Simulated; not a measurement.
## Zr₃TiSi₈: rattling a relaxed structure

The structure comes from a generated guess, relaxed at this level; another structure or a mixture of phases may lie lower.

Computed with DFT PBE, scalar-relativistic, plane waves, PAW. Plane waves to 420 eV, a k mesh through Γ of 6×6×8 on the computed 12-atom cell and Gaussian smearing (0.10 eV); no spin polarisation.

The cell below (12 atoms, space group C222 (No. 21)) is relaxed within its symmetry.

```xyz
12
Lattice="4.3016 -4.4463 0.0000 4.3016 4.4463 0.0000 0.0000 0.0000 5.0394" Properties=species:S:1:pos:R:3 pbc="T T T"
Zr    2.1508    2.2231    3.7719
Zr    2.1508   -2.2231    1.2675
Zr    0.0000    0.0000    2.5197
Ti    4.3016    0.0000    0.0000
Si    5.0895   -2.1693    1.2341
Si    5.0895    2.1693    3.8053
Si    3.5136    2.1693    1.2341
Si    3.5136   -2.1693    3.8053
Si    5.6166    0.0000    2.5197
Si    1.3854    0.0000    0.0000
Si    2.9865    0.0000    2.5197
Si    7.2178    0.0000    0.0000
```

For the test it was strained at random (σ = 1.5 % a component), the atoms were moved at random (σ = 0.15 Å), and all was relaxed again on a coarse 4×4×4 mesh (in the run’s order of axes) with 0.20 eV smearing, with no symmetry imposed.

Problem. Is the structure stable against such a distortion?

Solution. It returns, within 1 meV/atom of the unmoved cell on that mesh and with the same symmetry when read at 0.1 Å. No instability shows in this cell; modes of other wave vectors, which need another repeat, aren't tested.

Wall-clock times with 12 atoms in the input, where recorded: PBE single point, 2.3 s; PBE cell relaxation (2 runs), 29 to 47 s each. They ran on 4 threads of Intel Xeon 6975P-C (Granite Rapids). Launch command: `dft run input.yaml --threads 4 --pin off --max-ram 8192MiB --backend cpu --events-out ev --progress --plain --runs-dir out`. This isn't a like-for-like benchmark. The hosts were shared with other jobs. The program was a development build.
